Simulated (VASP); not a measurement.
# ZrH (R-3m) in VASP: relaxation of cell and atoms with PBE

Aim: the relaxation of cell and atoms of ZrH with PBE.

Program: VASP 6.6.1. These are calculated values, not measurements. Logs are shortened: lines on timing, memory, paths and dates and some standing lists are left out, and cuts for length are marked.

## (1) Starting point

The structure is trigonal, space group R-3m (No. 166). Conventional cell: a = 3.368 Å, b = 3.368 Å, c = 8.040 Å, α = 90.00°, β = 90.00°, γ = 120.00°. Zr (site symmetry -3m) is surrounded by 6 H at 2.36 Å. H (site symmetry -3m) is surrounded by 6 Zr at 2.36 Å.

The cell was built by a generator and needn't be a form met in nature.

## (2) Relaxation of cell and atoms, PBE

INCAR

```
SYSTEM = ZrH
PREC = Normal
ENCUT = 520
EDIFF = 1E-4
ISMEAR = 0
SIGMA = 0.15
LREAL = .False.
LASPH = .True.
NELM = 60
ALGO = Fast
ISIF = 3
LWAVE = .False.
LCHARG = .False.
GGA = PE
IBRION = 2
NSW = 24
EDIFFG = -0.08
```

KPOINTS

```
regular mesh
0
Gamma
  7 7 7
  0 0 0
```

POSCAR

```
ZrH
1.0
    1.6841680700      0.9723548900      2.6801307100
   -1.6841680700      0.9723548900      2.6801307100
    0.0000000000     -1.9447097800      2.6801307100
Zr H
1 1
Direct
    0.0000000000      0.0000000000      0.0000000000
    0.5000000000      0.5000000000      0.5000000000
```

Potentials or basis: VASP PAW PBE potentials, release 64 (Zr_sv, H).

On the command line:

```console
$ cat potpaw_PBE.64/Zr_sv/POTCAR potpaw_PBE.64/H/POTCAR > POTCAR
$ mpirun -np 1 vasp_std > vasp.out
```

OUTCAR:

```text
SYSTEM = ZrH
   PREC = Normal
   ENCUT = 520
   EDIFF = 1E-4
   ISMEAR = 0
   LREAL = .False.
   LASPH = .True.
   NELM = 60
   ISIF = 3
   GGA = PE
   IBRION = 2
   NSW = 24
   EDIFFG = -0.08

 ion  position               nearest neighbor table
   1  0.000  0.000  0.000-   2 2.36   2 2.36   2 2.36   2 2.36   2 2.36   2 2.36
   2  0.500  0.500  0.500-   1 2.36   1 2.36   1 2.36   1 2.36   1 2.36   1 2.36

  LATTYP: Found a trigonal (rhomboedric) cell.
 ALAT       =     3.3113436461
 COS(alpha) =     0.4826405963

  Lattice vectors:

 A1 = (   1.6841680700,   0.9723548900,   2.6801307100)
 A2 = (  -1.6841680700,   0.9723548900,   2.6801307100)
 A3 = (   0.0000000000,  -1.9447097800,   2.6801307100)

Analysis of symmetry for initial positions (statically):
=====================================================================
 Subroutine PRICEL returns:
 Original cell was already a primitive cell.

 Routine SETGRP: Setting up the symmetry group for a
 trigonal (rhombohedral) supercell.

 Subroutine GETGRP returns: Found 12 space group operations
 (whereof 12 operations were pure point group operations)
 out of a pool of 12 trial point group operations.

The static configuration has the point symmetry D_3d.

Analysis of symmetry for dynamics (positions and initial velocities):
=====================================================================
 Subroutine PRICEL returns:
 Original cell was already a primitive cell.

 Routine SETGRP: Setting up the symmetry group for a
 trigonal (rhombohedral) supercell.

 Subroutine GETGRP returns: Found 12 space group operations
 (whereof 12 operations were pure point group operations)
 out of a pool of 12 trial point group operations.

The dynamic configuration has the point symmetry D_3d.

 Subroutine INISYM returns: Found 12 space group operations
 (whereof 12 operations are pure point group operations),
 and found     1 'primitive' translations

----------------------------------------------------------------------------------------

                                     Primitive cell

  volume of cell :      26.3340

  direct lattice vectors                    reciprocal lattice vectors
     1.684168070  0.972354890  2.680130710     0.296882484  0.171405182  0.124372044
    -1.684168070  0.972354890  2.680130710    -0.296882484  0.171405182  0.124372044
     0.000000000 -1.944709780  2.680130710     0.000000000 -0.342810364  0.124372044

  length of vectors
     3.311343646  3.311343646  3.311343647     0.364674308  0.364674308  0.364674308

  position of ions in fractional coordinates (direct lattice)
     0.000000000  0.000000000  0.000000000
     0.500000000  0.500000000  0.500000000

  ion indices of the primitive-cell ions
   primitive index   ion index
                 1           1
                 2           2

----------------------------------------------------------------------------------------

 KPOINTS: regular mesh

Automatic generation of k-mesh.
 Grid dimensions read from file:
 generate k-points for:    7    7    7

 Generating k-lattice:

  Cartesian coordinates                     Fractional coordinates (reciprocal lattice)
     0.042411783  0.024486455  0.017767435     0.142857143 -0.000000000 -0.000000000
    -0.042411783  0.024486455  0.017767435    -0.000000000  0.142857143 -0.000000000
     0.000000000 -0.048972909  0.017767435    -0.000000000 -0.000000000  0.142857143

  Length of vectors
     0.052096330  0.052096330  0.052096330

  Shift w.r.t. Gamma in fractional coordinates (k-lattice)
     0.000000000  0.000000000  0.000000000

 Subroutine IBZKPT returns following result:
 ===========================================

 Found     44 irreducible k-points:

 Following reciprocal coordinates:
            Coordinates               Weight
  0.000000  0.000000  0.000000      1.000000
  0.142857 -0.000000 -0.000000      6.000000
  0.285714  0.000000  0.000000      6.000000
  0.428571  0.000000 -0.000000      6.000000
  0.142857  0.142857 -0.000000      6.000000
  0.285714  0.142857  0.000000     12.000000
[... 16 lines left out ...]
  0.285714  0.285714  0.142857      6.000000
  0.428571  0.285714  0.142857     12.000000
 [... further k-points ...]
   k-points           NKPTS =     44   k-points in BZ     NKDIM =     44   number of bands    NBANDS=     10
   number of dos      NEDOS =    301   number of ions     NIONS =      2
   total plane-waves  NPLWV =   5832
   dimension x,y,z NGX =    18 NGY =   18 NGZ =   18
   dimension x,y,z NGXF=    36 NGYF=   36 NGZF=   36
   ions per type =               1   1
   NGX,Y,Z   is equivalent  to a cutoff of   9.04,  9.04,  9.04 a.u.
   NGXF,Y,Z  is equivalent  to a cutoff of  18.07, 18.07, 18.07 a.u.
 SYSTEM =  ZrH
   PREC   = normal    normal or accurate (medium, high low for compatibility)
   ISTART =      0    job   : 0-new  1-cont  2-samecut
   ICHARG =      2    charge: 1-file 2-atom 10-const
   ISPIN  =      1    spin polarized calculation?
   LNONCOLLINEAR =      F non collinear calculations
   LSORBIT =      F    spin-orbit coupling
   LASPH  =      T    aspherical Exc in radial PAW
   ENCUT  =  520.0 eV  38.22 Ry    6.18 a.u.   6.16  6.16  6.16*2*pi/ulx,y,z
   NELM   =     60;   NELMIN=  2; NELMDL= -5     # of ELM steps
   EDIFF  = 0.1E-03   stopping-criterion for ELM
   LREAL  =      F    real-space projection
   EDIFFG = -.8E-01   stopping-criterion for IOM
   NSW    =     24    number of steps for IOM
   IBRION =      2    ionic relax: 0-MD 1-quasi-New 2-CG
   NFREE  =      1    steps in history (QN), initial steepest desc. (CG)
   ISIF   =      3    stress and relaxation
   ISYM   =      2    0-nonsym 1-usesym 2-fastsym
   POTIM  = 0.5000    time-step for ionic-motion
   TEBEG  =    0.0;   TEEND  =   0.0 temperature during run
   PSTRESS=    0.0 pullay stress
   NELECT =      13.0000    total number of electrons
   NUPDOWN=      -1.0000    fix difference up-down
   EMIN   =  10.00;   EMAX   =-10.00  energy-range for DOS
   EFERMI =   0.00;   METHOD = LEGACY
   ISMEAR =     0;   SIGMA  =   0.15  broadening in eV -4-tet -1-fermi 0-gaus
   EFERMI_NEDOS =   21; number of points for ismear=-14 and -15
   IALGO  =     68    algorithm
   IMIX   =      4    mixing-type and parameters
     AMIX     =   0.40;   BMIX     =  1.00
     AMIX_MAG =   1.60;   BMIX_MAG =  1.00
  volume/ion in A,a.u.               =      13.17        88.86
  Fermi-wavevector in a.u.,A,eV,Ry     =   1.293849  2.445019 22.776754  1.674044
  Thomas-Fermi vector in A             =   2.425468
   LORBIT       =      0    0 simple, 1 ext, 2 COOP (PROOUT), +10 PAW based schemes
   GGA     = PE    functional components
   LHFCALC =     F    Hartree Fock is set to
   AEXX    =    0.0000 exact exchange contribution
   IVDW    =     0    specifies the selected vdW correction
   LEPSILON=     F    determine dielectric tensor
   LRPA    =     F    only Hartree local field effects (RPA)
 conjugate gradient relaxation of ions
 non-spin polarized calculation
 RMM-DIIS sequential band-by-band and
 Gauss-broadening in eV      SIGMA  =   0.15
  energy-cutoff  :      520.00
  volume of cell :       26.33
 maximum number of plane-waves:       721
   NGX = 13   NGY = 13   NGZ = 13

--------------------------------------- Ionic step        1  -------------------------------------------

 number of electron      12.9999997 magnetization

 Free energy of the ion-electron system (eV)
  ---------------------------------------------------
  ext. energy  EPLUGINS =         0.00000000
  ---------------------------------------------------
  free energy    TOTEN  =       -12.47085706 eV

  energy without entropy =      -12.43873136  energy(sigma->0) =      -12.45479421

------------------------ aborting loop because EDIFF is reached ----------------------------------------

  FORCE on cell =-STRESS in cart. coord.  units (eV):
  Direction    XX          YY          ZZ          XY          YZ          ZX
  --------------------------------------------------------------------------------------
  -------------------------------------------------------------------------------------
  Total       -1.5026275     -1.5026275     -1.1129115      0.0000000     -0.0000000      0.0000000
  in kB      -91.4206818    -91.4206821    -67.7101440      0.0000000     -0.0000000      0.0000000
  external PRESSURE =     -83.5171693 kB  Pullay stress =       0.0000000 kB
[... 93 lines left out ...]
  energy  without entropy=      -12.5043754909  energy(sigma->0) =      -12.51842194

--------------------------------------- Ionic step        4  -------------------------------------------

 number of electron      13.0000004 magnetization

 Free energy of the ion-electron system (eV)
  ---------------------------------------------------
  ext. energy  EPLUGINS =         0.00000000
  ---------------------------------------------------
  free energy    TOTEN  =       -12.53273643 eV

  energy without entropy =      -12.50436619  energy(sigma->0) =      -12.51855131

 E-fermi :   9.3733     XC(G=0): -11.4271

 val. band max:        9.3564431616   @ k =  -0.4286  -0.4286   0.2857
 cond. band min:       9.3748200786   @ k =  -0.4286   0.1429   0.0000
 fundamental gap:      0.0183769170
 Fermi energy:         9.3733084163

 k-point     1 :       0.0000    0.0000    0.0000
  band No.  band energies     occupation
      1     -39.4559      2.00000
      2     -17.0622      2.00000
      3     -17.0622      2.00000
      4     -17.0276      2.00000
      5       0.7065      2.00000
      6       9.9674      0.00000
      7       9.9674      0.00000
      8      10.2147      0.00000
      9      12.2873      0.00000
     10      12.2873      0.00000
[... 287 lines left out ...]
 k-point    24 :       0.4286    0.2857    0.1429
  band No.  band energies     occupation
      1     -39.3395      2.00000
      2     -17.6808      2.00000
      3     -17.3280      2.00000
      4     -17.1994      2.00000
      5       3.0520      2.00000
      6       8.1826      2.00000
      7       8.5874      2.00000
      8      11.1104      0.00000
      9      11.9907      0.00000
     10      14.2687      0.00000

 [... further k-points ...]

------------------------ aborting loop because EDIFF is reached ----------------------------------------

  FORCE on cell =-STRESS in cart. coord.  units (eV):
  Direction    XX          YY          ZZ          XY          YZ          ZX
  --------------------------------------------------------------------------------------
  -------------------------------------------------------------------------------------
  Total       -0.0702711     -0.0702711      0.1551248      0.0000000     -0.0000000      0.0000000
  in kB       -4.6532545     -4.6532545     10.2721532      0.0000000     -0.0000000      0.0000000
  external PRESSURE =       0.3218814 kB  Pullay stress =       0.0000000 kB
[... 17 lines left out ...]
  FREE ENERGIE OF THE ION-ELECTRON SYSTEM (eV)
  ---------------------------------------------------
  free  energy   TOTEN  =       -12.5327364331 eV

  energy  without entropy=      -12.5043661889  energy(sigma->0) =      -12.51855131

 reached required accuracy - stopping structural energy minimisation
```

It took 18 s on 1 thread of Intel Xeon Platinum 8488C (Sapphire Rapids), shared host; peak memory 0.13 GiB.

Results:

* Free energy: -12.5327 eV
* Relaxed volume: 12.10 Å³/atom
* Relaxed cell: a = 3.228 Å, b = 3.228 Å, c = 3.228 Å, α = 60.78°, β = 60.78°, γ = 60.78°
* Space group after relaxing (to 0.05 Å): R-3m (No. 166)
* Energy gained by relaxing: 30.9 meV/atom
* Ionic steps: 4
* Pressure after relaxing: 0.0 GPa
* Band gap on the k mesh: none (metal or under the smearing width)

The path:
| step | energy change (eV) | largest force (eV/Å) | pressure (GPa) | volume (Å³) |
| --- | --- | --- | --- | --- |
| 1 | 0.0000 | 0.0000 | -8.35 | 26.33 |
| 2 | -0.0595 | 0.0000 | 1.12 | 23.80 |
| 3 | -0.0616 | 0.0000 | 0.66 | 24.07 |
| 4 | -0.0619 | 0.0000 | 0.03 | 24.20 |

Final structure:
```
Zr H
1.0
     1.63286    0.94273    2.61965
    -1.63286    0.94273    2.61965
     0.00000   -1.88546    2.61965
Zr H
1 1
Direct
  0.00000 0.00000 0.00000
  0.50000 0.50000 0.50000
```

Caveat: the relaxation stopped at a loose force limit of 0.08 eV/Å, so its end isn't a converged minimum.
